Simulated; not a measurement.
Mg3NiS4 under compression: one row to predict

The structure comes from a generated guess, relaxed at this level; another structure or a mixture of phases may lie lower.

The calculation used DFT PBE, scalar-relativistic, plane waves, PAW. Cutoff 420 eV, Γ-centred 10×10×4 mesh (8-atom cell), Gaussian smearing of 0.10 eV, no spin polarisation.

```
Mg Ni S
1.0
     3.63701    0.00000    0.00000
     0.00000    3.63701    0.00000
     0.00000    0.00000   10.11530
Mg Ni S
3 1 4
Direct
  0.00000 0.00000 0.75805
  0.00000 0.00000 0.24195
  0.50000 0.50000 0.50000
  0.50000 0.50000 0.00000
  0.00000 0.00000 0.00000
  0.50000 0.50000 0.23361
  0.00000 0.00000 0.50000
  0.50000 0.50000 0.76639
```

The cell was set to several volumes, with shape and atoms relaxed at each where symmetry leaves them free. Pressure is positive in compression, and energies count from the lowest row. No row has a gap on its mesh.

```tsv
row	V (Å³/atom)	P (GPa)	ΔE (meV/atom)
1	14.718	13.49	75.4
2	15.220	9.26	40.0
3	15.722	?	?
4	16.224	2.61	4.0
5	16.725	0.00	0.0
6	17.227	-2.21	3.6
7	17.729	-4.09	13.5
8	18.398	-6.15	35.1
```

Question: Find B = −V·ΔP/ΔV from rows 4 and 6 and from rows 1 and 2, and from the two its slope B′ and its value B0 at zero pressure.

Answer: Rows 4 and 6 give −(16.224 + 17.227)/2 × (-2.21 − (2.61))/(17.227 − 16.224) = 80.4 GPa at a mean pressure of 0.20 GPa. Rows 1 and 2 give −(14.718 + 15.220)/2 × (9.26 − (13.49))/(15.220 − 14.718) = 126.1 GPa at a mean pressure of 11.38 GPa. So B′ = (126.1 − 80.4)/(11.38 − (0.20)) = 4.09 and B0 = 80.4 − 4.09 × (0.20) = 79.6 GPa. A third-order Birch–Murnaghan fit to all the energies gives B0 = 79.8 GPa and B′ = 4.4.

Question: Estimate the pressure and energy of row 3.

Answer: From row 5, V0 = 16.725 × (1 + (0.00)/79.6) = 16.725 Å³/atom. Murnaghan's form P = (B0/B′)·[(V0/V)^B′ − 1] gives (79.6/4.09) × [(16.725/15.722)^4.09 − 1] = 5.60 GPa; the computed pressure is 5.67 GPa, so the estimate is off by -0.07 GPa. The work of compression from row 4, with the mean of the two pressures, gives ΔE = 4.0 + (5.60 + 2.61)/2 × (16.224 − 15.722)/160.2 × 1000 = 16.9 meV/atom (1 eV/Å³ = 160.2 GPa); the computed value is 16.8 meV/atom.

No Hubbard U is applied to the 3d shell of Ni. Trial moments died out on the coarse mesh, so the last step has no spin; another magnetic start might hold. All volumes keep the k mesh of the relaxed cell. A structure relaxed within its symmetry needn't be a true minimum.

Wall time of the runs with 8 atoms in the input, where recorded: PBE single point, 6.8 s; PBE cell relaxation, 32 s; PBE fixed-volume relaxation (7 runs), 27 to 39 s each. They ran on one thread of AMD EPYC 9R45 (Zen 5). Launch command: `dft run input.yaml --threads 1 --pin off --max-ram 2560MiB --backend cpu --events-out ev --progress --plain --runs-dir out`. This isn't a like-for-like benchmark. The hosts were shared with other jobs. The program was a development build.
